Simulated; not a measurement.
Level of theory: DFT PBE, scalar-relativistic, plane waves, PAW. All cells share a 420 eV cutoff and Γ-centred k meshes spaced at most about 0.3 Å⁻¹ (about 0.25 or finer for metals, 2π included). No spin polarisation in the final relaxations.

Temperature and zero-point effects are left out. All come from trial cells, and lower structures may exist.

Problem. Order these relaxed structures of Sn₂GeO₃ by energy, lowest first, with the energy over the lowest of them.
A.

```cif
data_structure
_symmetry_space_group_name_H-M 'R-3m:H'
_symmetry_Int_Tables_number 166
_cell_length_a 6.0446
_cell_length_b 6.0446
_cell_length_c 10.1184
_cell_angle_alpha 90.000
_cell_angle_beta 90.000
_cell_angle_gamma 120.000
_cell_volume 320.17
loop_
_atom_site_label
_atom_site_type_symbol
_atom_site_symmetry_multiplicity
_atom_site_Wyckoff_symbol
_atom_site_fract_x
_atom_site_fract_y
_atom_site_fract_z
_atom_site_occupancy
Sn1 Sn 6 c 0.33333 0.66667 0.37321 1
Ge1 Ge 3 a 0.00000 0.00000 0.00000 1
O1 O 9 d 0.83333 0.16667 0.16667 1
```

B.

```cif
data_structure
_symmetry_space_group_name_H-M 'P6/mmm'
_symmetry_Int_Tables_number 191
_cell_length_a 5.9681
_cell_length_b 5.9681
_cell_length_c 3.0942
_cell_angle_alpha 90.000
_cell_angle_beta 90.000
_cell_angle_gamma 120.000
_cell_volume 95.45
loop_
_atom_site_label
_atom_site_type_symbol
_atom_site_symmetry_multiplicity
_atom_site_Wyckoff_symbol
_atom_site_fract_x
_atom_site_fract_y
_atom_site_fract_z
_atom_site_occupancy
Sn1 Sn 2 c 0.33333 0.66667 0.00000 1
Ge1 Ge 1 a 0.00000 0.00000 0.00000 1
O1 O 3 g 0.50000 0.00000 0.50000 1
```

C.

```cif
data_structure
_symmetry_space_group_name_H-M 'Cmmm'
_symmetry_Int_Tables_number 65
_cell_length_a 3.6378
_cell_length_b 16.9829
_cell_length_c 3.0468
_cell_angle_alpha 90.000
_cell_angle_beta 90.000
_cell_angle_gamma 90.000
_cell_volume 188.23
loop_
_atom_site_label
_atom_site_type_symbol
_atom_site_symmetry_multiplicity
_atom_site_Wyckoff_symbol
_atom_site_fract_x
_atom_site_fract_y
_atom_site_fract_z
_atom_site_occupancy
Sn1 Sn 4 j 0.00000 0.33756 0.50000 1
Ge1 Ge 2 a 0.00000 0.00000 0.00000 1
O1 O 4 j 0.50000 0.42270 0.50000 1
O2 O 2 b 0.50000 0.00000 0.00000 1
```

D.

```cif
data_structure
_symmetry_space_group_name_H-M 'P-3m1'
_symmetry_Int_Tables_number 164
_cell_length_a 4.1770
_cell_length_b 4.1770
_cell_length_c 5.7965
_cell_angle_alpha 90.000
_cell_angle_beta 90.000
_cell_angle_gamma 120.000
_cell_volume 87.58
loop_
_atom_site_label
_atom_site_type_symbol
_atom_site_symmetry_multiplicity
_atom_site_Wyckoff_symbol
_atom_site_fract_x
_atom_site_fract_y
_atom_site_fract_z
_atom_site_occupancy
Sn1 Sn 2 d 0.66667 0.33333 0.68155 1
Ge1 Ge 1 a 0.00000 0.00000 0.00000 1
O1 O 1 b 0.00000 0.00000 0.50000 1
O2 O 2 d 0.66667 0.33333 0.32490 1
```

Solution. C (0 meV/atom), A (129 meV/atom), B (511 meV/atom), D (534 meV/atom). Forms: C Cmmm; A R-3m; B P6/mmm; D P-3m1.

Cells relaxed within their symmetry can be saddle points. Some candidate types were left out of the draw beforehand, so a known form may be missing.

Time and hardware: 4 of the runs behind this (PBE cell relaxation; inputs of 6 atoms) took 17 s to 2.3 min of wall time each, on one thread of AMD EPYC 9R45 (Zen 5). Launch command: `dft run input.yaml --threads 1 --pin off --max-ram 2560MiB --backend cpu --events-out ev --progress --plain --runs-dir out`. The hosts were shared with other jobs. The program was a development build.
